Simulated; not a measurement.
Level of theory: DFT PBE, scalar-relativistic, plane waves, PAW. Cutoff 420 eV, Γ-centred meshes of about 0.25 Å⁻¹ or finer for metals and 0.3 Å⁻¹ for insulators (2π included), Gaussian smearing. No spin polarisation.

These are static total energies at zero pressure.

Two forms of In3Se2 were relaxed alike.

A.

```
In Se
1.0
     4.15954    0.00000    0.00000
    -2.07977    3.60227    0.00000
     0.00000    0.00000   10.30000
In Se
3 2
Direct
  0.66667 0.33333 0.14591
  0.66667 0.33333 0.85409
  0.33333 0.66667 0.50000
  0.00000 0.00000 0.28532
  0.00000 0.00000 0.71467
```

B.

```
In Se
1.0
     4.14538    0.00000    0.00000
    -2.07269    3.59000    0.00000
     0.00000    0.00000   10.61709
In Se
3 2
Cartesian
  0.0000 0.0000 3.7470
  0.0000 0.0000 6.8701
  0.0000 0.0000 0.0000
  0.0000 2.3933 2.2572
  2.0727 1.1967 8.3599
```

Problem. Which is lower in energy, and by how much?

Solution. They are level within the accuracy (5 meV/atom apart, with B the lower in these runs). A has space group P-6m2 (No. 187), 30.9 Å³/atom and no gap on its mesh; B has space group P-3m1 (No. 164), 31.6 Å³/atom and no gap. In A, In on a site of symmetry 3m has 3 Se at 2.80 Å and 1 In at 3.01 Å; In on a site of symmetry -6m2 is surrounded by 6 Se at 3.26 Å; Se is surrounded by 3 In at 2.80 Å and 3 In at 3.26 Å. In B, around In on a site of symmetry 3m lie 3 Se at 2.82 Å, 1 In at 3.12 Å and 1 In at 3.75 Å; around In on a site of symmetry -3m lie 6 Se at 3.29 Å, 2 In at 3.75 Å and 6 In at 4.15 Å; Se is surrounded by 3 In at 2.82 Å and 3 In at 3.29 Å. Both come from trial cells of a structure search, whose lowest cell (anti-tetradymite type, R-3m, 28.0 Å³/atom) lies 80 meV/atom below the lower of the two.

For metals, differences of a few meV/atom aren't resolved. In P-6m2, P-3m1 an odd number of electrons in the primitive cell allows no gap without spin; a larger cell or a magnetic state could open one. Cells relaxed within their symmetry can be saddle points. Some candidate types were left out of the draw beforehand, so a known form may be missing.

Cost: 3 of the runs behind this (PBE cell relaxation; inputs of 5 atoms) took 2.7 to 9.4 min of wall time each, on one thread of Arm Neoverse V1. Launch command: `dft run input.yaml --threads 1 --pin off --max-ram 2560MiB --backend cpu --events-out ev --progress --plain --runs-dir out`. The hosts were shared with other jobs. The program was a development build.
